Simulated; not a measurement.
Structures of RhCl: which is lowest?

Plane-wave DFT with scalar-relativistic PAW potentials, cutoff 420 eV, Γ-centred meshes chosen by cell and gap, Gaussian smearing with energies taken to zero width. Every cell was relaxed (cell and atoms) in a run of its own, within the symmetry of its start. Functional: PBE.

Relaxed structures (starts from databases or built by putting these elements on another compound's sites):
A. Pm-3m, 2 atoms in the computed cell, a = 3.142 Å; sites (symmetry × multiplicity) Rh m-3m × 1, Cl m-3m × 1; start: built
B. P4/nmm, 4 atoms in the computed cell, a = 4.867 Å, c = 2.967 Å; sites (symmetry × multiplicity) Rh 4mm × 2, Cl -4m2 × 2; start: built
C. P6_3/mmc, 4 atoms in the computed cell, a = 3.788 Å, c = 5.541 Å; sites (symmetry × multiplicity) Rh -3m. × 2, Cl -6m2 × 2; start: built

Task: Rank them by energy. Could pressure change the order?

Result:
| structure | group | E − E(lowest) (meV/atom) | V (Å³/atom) | gap on mesh (eV) |
| --- | --- | --- | --- | --- |
| B | P4/nmm | 0.0 | 17.56 | 0.00 |
| C | P6_3/mmc | 44 | 17.21 | 0.00 |
| A | Pm-3m | 258 | 15.51 | 0.00 |

B is lowest, 44 meV/atom under C. A is denser by 2.06 Å³/atom, so pressure favours it: ΔE/ΔV, with ΔE in eV and 1 eV/Å³ = 160.2 GPa, gives about 20 GPa for equal enthalpy if both cells were rigid; at such pressures compression changes ΔV much, so this is a scale only. Other structures may lie lower than all of these, and vibrations aren't counted.

Run times: 3 timed runs behind this (PBE cell relaxation; inputs of 2 to 4 atoms) took 32 s to 7.2 min of wall time each, on one thread of Arm Neoverse N1. Launch command: `dft run input.yaml --threads 1 --pin off --max-ram 2560MiB --backend cpu --events-out ev --progress --plain --runs-dir out`. The hosts were shared, and the program was a development build.
